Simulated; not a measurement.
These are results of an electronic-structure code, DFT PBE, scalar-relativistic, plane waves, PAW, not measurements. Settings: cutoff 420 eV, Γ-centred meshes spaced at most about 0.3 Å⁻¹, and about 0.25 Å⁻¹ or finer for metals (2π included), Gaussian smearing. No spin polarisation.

Temperature and zero-point effects are left out.

Compare these two cells of GaAs5, each relaxed at this level.

A.

Space group P6/mmm (No. 191). a = 4.925 Å, b = 4.925 Å, c = 5.917 Å, α = 90.00°, β = 90.00°, γ = 120.00°
```csv
atom,site,symmetry,x,y,z
Ga,1a,6/mmm,0.0000,0.0000,0.0000
As,4h,3m.,0.3333,0.6667,0.7137
As,1b,6/mmm,0.0000,0.0000,0.5000
```

B.

Space group P6/mmm (No. 191). a = 5.442 Å, b = 5.442 Å, c = 5.061 Å, α = 90.00°, β = 90.00°, γ = 120.00°
```
atom  site  symmetry       x       y       z
  Ga    1a     6/mmm  0.0000  0.0000  0.0000
  As    2c      -6m2  0.3333  0.6667  0.0000
  As    3g       mmm  0.5000  0.0000  0.5000
```

Question: Which would you expect to be lower, and how large is the difference?

Answer: A is lower, by 145 meV/atom. A has space group P6/mmm (No. 191), 20.7 Å³/atom and no gap on its mesh; B has the CaCu5 type, space group P6/mmm (No. 191), 21.6 Å³/atom and no gap. Counting As atoms around Ga (those within 1.25 times the shortest such distance or 1.15 times the sum of covalent radii; a plus sign parts nearer from farther groups; the shortest distance is added where it is long for a bond), A has Ga 2+12 from 3.0 Å and B has Ga 6+12 from 3.1 Å. A holds As–As pairs (shortest 2.53 Å); in B the shortest As–As distance is 2.72 Å, near bonding range too. The denser one is the lower, and pressure would at first widen the difference. Even the lower one lies +0.30 eV/atom against the reference forms of the elements (uncorrected), so neither is stable at this level. In A, around Ga lie 2 As at 2.96 Å and 12 As at 3.31 Å; As on a site of symmetry 3m is surrounded by 1 As at 2.53 Å, 3 As at 2.84 Å, 3 As at 3.11 Å and 3 Ga at 3.31 Å; around As on a site of symmetry 6/mmm lie 2 Ga at 2.96 Å and 12 As at 3.11 Å. In B, Ga is surrounded by 6 As at 3.14 Å and 12 As at 3.72 Å; As on a site of symmetry -6m2 has 9 As at 2.98–3.14 Å and 3 Ga at 3.14 Å; As on a site of symmetry mmm is surrounded by 4 As at 2.72 Å and 4 As at 2.98 Å. Both come from invented guesses.

Cells relaxed within their symmetry can be saddle points.
